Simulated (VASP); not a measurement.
# Si8H in VASP: relaxation of the atoms with PBE

Aim: the relaxation of the atoms of Si8H with PBE.

Program: VASP 6.6.1. These are calculated values, not measurements. Logs are shortened: lines on timing, memory, paths and dates and some standing lists are left out, and cuts for length are marked.

### Step 1. The slab as given

The cell holds a slab with vacuum, 9 atoms: a = 3.867 Å, b = 3.867 Å, c = 29.830 Å, α = 90.00°, β = 90.00°, γ = 120.00°.

The cell was built by a generator and needn't be a form met in nature.

### Step 2. Relaxation of the atoms, PBE

INCAR

```
SYSTEM = Si8H
ALGO = Normal ; DIPOL = 0.5 0.5 0.500
EDIFF = 1E-6 ; EDIFFG = -0.02
ENCUT = 520 ; GGA = PE
IBRION = 2 ; IDIPOL = 3
ISIF = 2 ; ISMEAR = 0
KPAR = 2 ; LASPH = .True.
LCHARG = .False. ; LDIPOL = .True.
LREAL = .False. ; LWAVE = .False.
NELM = 120 ; NSW = 90
PREC = Accurate ; SIGMA = 0.05
```

KPOINTS

```
k-points
0
Gamma
  10 10 1
  0 0 0
```

POSCAR

```
Si8H
1.0
    3.8668983000      0.0000000000      0.0000000000
   -1.9334491000      3.3488322000      0.0000000000
    0.0000000000      0.0000000000     29.8297357100
Si H
8 1
Direct
    0.0000000000      0.0000000000      0.3531465000
    0.6666670000      0.3333330000      0.3796077200
    0.6666670000      0.3333330000      0.4589913500
    0.3333330000      0.6666670000      0.4854525600
    0.3333330000      0.6666670000      0.5648362000
    0.0000000000      0.0000000000      0.5912974100
    0.0000000000      0.0000000000      0.6706776800
    0.6666670000      0.3333330000      0.6971388900
    0.0000000000      0.0000000000      0.3028611100
```

Potentials or basis: VASP PAW PBE potentials, release 64 (Si, H).

Launch:

```console
cat potpaw_PBE.64/Si/POTCAR potpaw_PBE.64/H/POTCAR > POTCAR
mpirun -np 2 vasp_std > vasp.out
```

OUTCAR:

```text
SYSTEM = Si8H
   EDIFF = 1E-6
   EDIFFG = -0.02
   ENCUT = 520
   GGA = PE
   IBRION = 2
   ISIF = 2
   ISMEAR = 0
   LASPH = .True.
   LREAL = .False.
   NELM = 120
   NSW = 90
   PREC = Accurate

 ion  position               nearest neighbor table
   1  0.000  0.000  0.353-   9 1.50   2 2.37   2 2.37   2 2.37
   2  0.667  0.333  0.380-   1 2.37   1 2.37   1 2.37   3 2.37
   3  0.667  0.333  0.459-   4 2.37   4 2.37   4 2.37   2 2.37
   4  0.333  0.667  0.485-   3 2.37   3 2.37   3 2.37   5 2.37
   5  0.333  0.667  0.565-   6 2.37   6 2.37   6 2.37   4 2.37
   6  0.000  0.000  0.591-   7 2.37   5 2.37   5 2.37   5 2.37
   7  0.000  0.000  0.671-   6 2.37   8 2.37   8 2.37   8 2.37
   8  0.667  0.333  0.697-   7 2.37   7 2.37   7 2.37
   9  0.000  0.000  0.303-   1 1.50

  LATTYP: Found a hexagonal cell.
 ALAT       =     3.8668983000
 C/A-ratio  =     7.7141247056

  Lattice vectors:

 A1 = (   3.8668983000,   0.0000000000,   0.0000000000)
 A2 = (  -1.9334491000,   3.3488322000,   0.0000000000)
 A3 = (   0.0000000000,   0.0000000000,  29.8297357100)

Analysis of symmetry for initial positions (statically):
=====================================================================
 Subroutine PRICEL returns:
 Original cell was already a primitive cell.

 Routine SETGRP: Setting up the symmetry group for a
 hexagonal supercell.

 Subroutine GETGRP returns: Found  6 space group operations
 (whereof  6 operations were pure point group operations)
 out of a pool of 24 trial point group operations.

The static configuration has the point symmetry C_3v.

Analysis of symmetry for dynamics (positions and initial velocities):
=====================================================================
 Subroutine PRICEL returns:
 Original cell was already a primitive cell.

 Routine SETGRP: Setting up the symmetry group for a
 hexagonal supercell.

 Subroutine GETGRP returns: Found  6 space group operations
 (whereof  6 operations were pure point group operations)
 out of a pool of 24 trial point group operations.

The dynamic configuration has the point symmetry C_3v.

 Subroutine INISYM returns: Found  6 space group operations
 (whereof  6 operations are pure point group operations),
 and found     1 'primitive' translations

----------------------------------------------------------------------------------------

                                     Primitive cell

  volume of cell :     386.2830

  direct lattice vectors                    reciprocal lattice vectors
     3.866898300  0.000000000  0.000000000     0.258605198  0.149305775  0.000000000
    -1.933449100  3.348832200  0.000000000     0.000000000  0.298611558  0.000000000
     0.000000000  0.000000000 29.829735710     0.000000000  0.000000000  0.033523596

  length of vectors
     3.866898300  3.866898308 29.829735710     0.298611558  0.298611558  0.033523596

  position of ions in fractional coordinates (direct lattice)
     0.000000000  0.000000000  0.353146500
     0.666667000  0.333333000  0.379607720
     0.666667000  0.333333000  0.458991350
     0.333333000  0.666667000  0.485452560
     0.333333000  0.666667000  0.564836200
     0.000000000  0.000000000  0.591297410
     0.000000000  0.000000000  0.670677680
     0.666667000  0.333333000  0.697138890
     0.000000000  0.000000000  0.302861110

  ion indices of the primitive-cell ions
   primitive index   ion index
                 1           1
                 2           2
                 3           3
                 4           4
                 5           5
                 6           6
                 7           7
                 8           8
                 9           9

----------------------------------------------------------------------------------------
[... 49 lines left out ...]
 SYSTEM =  Si8H
   PREC   = accura    normal or accurate (medium, high low for compatibility)
   ISTART =      0    job   : 0-new  1-cont  2-samecut
   ICHARG =      2    charge: 1-file 2-atom 10-const
   ISPIN  =      1    spin polarized calculation?
   LNONCOLLINEAR =      F non collinear calculations
   LSORBIT =      F    spin-orbit coupling
   LASPH  =      T    aspherical Exc in radial PAW
   ENCUT  =  520.0 eV  38.22 Ry    6.18 a.u.   7.19  7.19 55.46*2*pi/ulx,y,z
   NELM   =    120;   NELMIN=  2; NELMDL= -5     # of ELM steps
   EDIFF  = 0.1E-05   stopping-criterion for ELM
   LREAL  =      F    real-space projection
   EDIFFG = -.2E-01   stopping-criterion for IOM
   NSW    =     90    number of steps for IOM
   IBRION =      2    ionic relax: 0-MD 1-quasi-New 2-CG
   NFREE  =      1    steps in history (QN), initial steepest desc. (CG)
   ISIF   =      2    stress and relaxation
   ISYM   =      2    0-nonsym 1-usesym 2-fastsym
   POTIM  = 0.5000    time-step for ionic-motion
   TEBEG  =    0.0;   TEEND  =   0.0 temperature during run
   PSTRESS=    0.0 pullay stress
   NELECT =      33.0000    total number of electrons
   NUPDOWN=      -1.0000    fix difference up-down
   EMIN   =  10.00;   EMAX   =-10.00  energy-range for DOS
   EFERMI =   0.00;   METHOD = LEGACY
   ISMEAR =     0;   SIGMA  =   0.05  broadening in eV -4-tet -1-fermi 0-gaus
   EFERMI_NEDOS =   21; number of points for ismear=-14 and -15
   IALGO  =     38    algorithm
   IMIX   =      4    mixing-type and parameters
     AMIX     =   0.40;   BMIX     =  1.00
     AMIX_MAG =   1.60;   BMIX_MAG =  1.00
  volume/ion in A,a.u.               =      42.92       289.64
  Fermi-wavevector in a.u.,A,eV,Ry     =   0.721015  1.362521  7.073160  0.519863
  Thomas-Fermi vector in A             =   1.810615
   LORBIT       =      0    0 simple, 1 ext, 2 COOP (PROOUT), +10 PAW based schemes
   GGA     = PE    functional components
   LHFCALC =     F    Hartree Fock is set to
   AEXX    =    0.0000 exact exchange contribution
   IVDW    =     0    specifies the selected vdW correction
   LEPSILON=     F    determine dielectric tensor
   LRPA    =     F    only Hartree local field effects (RPA)
 conjugate gradient relaxation of ions
 non-spin polarized calculation
 Gauss-broadening in eV      SIGMA  =   0.05
  energy-cutoff  :      520.00
  volume of cell :      386.28
 maximum number of plane-waves:     10449
 NGX is ok and might be reduce to    30
   NGX = 15   NGY = 15   NGZ =111

 dipolmoment           0.000000      0.000000     -0.042574 electrons x Angstroem

--------------------------------------- Ionic step        1  -------------------------------------------

 number of electron      33.0000003 magnetization

 Free energy of the ion-electron system (eV)
  ---------------------------------------------------
  ext. energy  EPLUGINS =         0.00000000
  ---------------------------------------------------
  free energy    TOTEN  =       -45.35820981 eV

  energy without entropy =      -45.35098828  energy(sigma->0) =      -45.35459904

------------------------ aborting loop because EDIFF is reached ----------------------------------------

  FORCE on cell =-STRESS in cart. coord.  units (eV):
  Direction    XX          YY          ZZ          XY          YZ          ZX
  --------------------------------------------------------------------------------------
  -------------------------------------------------------------------------------------
  Total       -0.2943818     -0.2943818     -0.8032895     -0.0000000      0.0000000      0.0000000
  in kB       -1.2210008     -1.2210008     -3.3317860     -0.0000000      0.0000000      0.0000000
  external PRESSURE =      -1.9245959 kB  Pullay stress =       0.0000000 kB
[... 110 lines left out ...]
  FREE ENERGIE OF THE ION-ELECTRON SYSTEM (eV)
  ---------------------------------------------------
  free  energy   TOTEN  =       -45.4028684997 eV

  energy  without entropy=      -45.3966387672  energy(sigma->0) =      -45.39975363

[... ionic steps 4 to 16 ...]

--------------------------------------- Ionic step       17  -------------------------------------------

 number of electron      33.0000003 magnetization

------------------------ aborting loop because EDIFF is reached ----------------------------------------
[... 40 lines left out ...]
 number of electron      33.0000003 magnetization

------------------------ aborting loop because EDIFF is reached ----------------------------------------

 vacuum level on the upper side and lower side of the slab       (xc-potential included)        -0.023        -0.260

  FORCE on cell =-STRESS in cart. coord.  units (eV):
  Direction    XX          YY          ZZ          XY          YZ          ZX
  --------------------------------------------------------------------------------------
  -------------------------------------------------------------------------------------
  Total        0.6569023      0.6569023     -0.0611428      0.0000000      0.0000000     -0.0000000
  in kB        2.7246192      2.7246192     -0.2536006      0.0000000      0.0000000     -0.0000000
  external PRESSURE =       1.7318793 kB  Pullay stress =       0.0000000 kB
[... 30 lines left out ...]
--------------------------------------- Ionic step       19  -------------------------------------------

 number of electron      33.0000003 magnetization

 dipolmoment           0.000000      0.000000      0.016051 electrons x Angstroem

 Free energy of the ion-electron system (eV)
  ---------------------------------------------------
  ext. energy  EPLUGINS =         0.00000000
  ---------------------------------------------------
  free energy    TOTEN  =       -45.42146627 eV

  energy without entropy =      -45.41622567  energy(sigma->0) =      -45.41884597

 E-fermi :  -0.0761     XC(G=0):  -4.4925

 val. band max:       -0.1335159571   @ k =   0.3000   0.2000   0.0000
 cond. band min:      -0.0721843947   @ k =   0.3000   0.0000   0.0000
 fundamental gap:      0.0613315625
 Fermi energy:        -0.0760654871

 k-point     1 :       0.0000    0.0000    0.0000
  band No.  band energies     occupation
      1     -12.0137      2.00000
      2     -11.5892      2.00000
      3     -10.9061      2.00000
      4     -10.1660      2.00000
      5      -6.8257      2.00000
      6      -5.5605      2.00000
[... 325 lines left out ...]
     20       2.4440      0.00000
     21       3.4115      0.00000

------------------------ aborting loop because EDIFF is reached ----------------------------------------

 vacuum level on the upper side and lower side of the slab       (xc-potential included)         0.016        -0.213

  FORCE on cell =-STRESS in cart. coord.  units (eV):
  Direction    XX          YY          ZZ          XY          YZ          ZX
  --------------------------------------------------------------------------------------
  -------------------------------------------------------------------------------------
  Total        0.6224978      0.6224979     -0.0328230      0.0000000      0.0000000     -0.0000000
  in kB        2.5819207      2.5819207     -0.1361391      0.0000000      0.0000000     -0.0000000
  external PRESSURE =       1.6759008 kB  Pullay stress =       0.0000000 kB
[... 24 lines left out ...]
  FREE ENERGIE OF THE ION-ELECTRON SYSTEM (eV)
  ---------------------------------------------------
  free  energy   TOTEN  =       -45.4214662661 eV

  energy  without entropy=      -45.4162256682  energy(sigma->0) =      -45.41884597

 reached required accuracy - stopping structural energy minimisation

 vacuum level on the upper side and lower side of the slab         4.431         4.201
```

Run time: 6.1 min. Hardware: 2 MPI ranks of AMD EPYC 9R45 (Zen 5), shared host; peak memory 0.52 GiB.

Results:

| Item | Value |
| --- | --- |
| Free energy | -45.4215 eV |
| Energy gained by relaxing | 7.0 meV/atom |
| Ionic steps | 19 |
| Largest force after relaxing | 0.004 eV/Å |
| Band gap on the k mesh | none (metal or under the smearing width) |

Forces in eV/Å, atoms in the order of the input:
```
Si   0.000  0.000  0.000
Si   0.000  0.000  0.003
Si   0.000  0.000  0.002
Si   0.000  0.000 -0.004
Si   0.000  0.000  0.003
Si   0.000  0.000 -0.001
Si   0.000  0.000 -0.002
Si   0.000  0.000  0.001
H    0.000  0.000 -0.002
```

The path:
```csv
step,energy change (eV),largest force (eV/Å),pressure (GPa)
1,0.0000,0.7775,-0.19
2,-0.0408,0.4050,-0.16
3,-0.0447,0.2982,-0.15
4,-0.0542,0.1862,-0.06
5,-0.0542,0.2167,-0.06
6,-0.0586,0.0873,-0.03
7,-0.0589,0.0948,-0.02
8,-0.0601,0.0658,0.00
9,-0.0605,0.0914,0.02
10,-0.0615,0.0618,0.04
11,-0.0619,0.0641,0.06
12,-0.0624,0.0397,0.09
13,-0.0625,0.0509,0.10
14,-0.0629,0.0400,0.12
15,-0.0630,0.0492,0.13
16,-0.0632,0.0304,0.16
17,-0.0632,0.0379,0.16
18,-0.0631,0.0688,0.17
19,-0.0633,0.0044,0.17
```

Final structure:
```
Si H
1.0
     3.86690    0.00000    0.00000
    -1.93345    3.34883    0.00000
     0.00000    0.00000   29.82974
Si H
8 1
Direct
  0.00000 0.00000 0.35452
  0.66667 0.33333 0.38002
  0.66667 0.33333 0.45930
  0.33333 0.66667 0.48576
  0.33333 0.66667 0.56535
  0.00000 0.00000 0.59133
  0.00000 0.00000 0.67133
  0.66667 0.33333 0.69231
  0.00000 0.00000 0.30410
```
